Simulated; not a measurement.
## Structures of BeS3: which is lowest?

Plane-wave DFT with scalar-relativistic PAW potentials, cutoff 420 eV, Γ-centred meshes chosen by cell and gap, Gaussian smearing with energies taken to zero width. Every cell was relaxed (cell and atoms) in a run of its own, within the symmetry of its start. Functional: PBE.

Relaxed structures (starts from databases or built by putting these elements on another compound's sites):
A. Fm-3m, 4 atoms in the computed cell, a = 6.101 Å; sites (symmetry × multiplicity) Be m-3m × 4, S -43m × 8 + m-3m × 4; start: built
B. Pm-3n, 8 atoms in the computed cell, a = 4.901 Å; sites (symmetry × multiplicity) Be m-3. × 2, S -4m.2 × 6; start: built
C. Pm-3m, 4 atoms in the computed cell, a = 3.912 Å; sites (symmetry × multiplicity) Be m-3m × 1, S 4/mm.m × 3; start: built

Task: Rank them by energy. Could pressure change the order?

Result:
| structure | group | E − E(lowest) (meV/atom) | V (Å³/atom) | gap on mesh (eV) |
| --- | --- | --- | --- | --- |
| A | Fm-3m | 0.0 | 14.19 | 0.00 |
| B | Pm-3n | 9.5 | 14.72 | 0.00 |
| C | Pm-3m | 145 | 14.97 | 0.00 |

A is lowest, 9 meV/atom under B. The lowest is also the densest of these, so pressure wouldn't bring one of the others in at first order. Other structures may lie lower than all of these, and vibrations aren't counted.

Spin polarisation was left out, and a magnetic state may lie lower.

Cost: 3 timed runs behind this (PBE cell relaxation; inputs of 4 to 8 atoms) took 14 to 20 s of wall time each, on one thread of Intel Xeon Platinum 8488C (Sapphire Rapids). Launch command: `dft run input.yaml --threads 1 --pin off --max-ram 2560MiB --backend cpu --events-out ev --progress --plain --runs-dir out`. The hosts were shared, so the times are rough. The program was a development build.
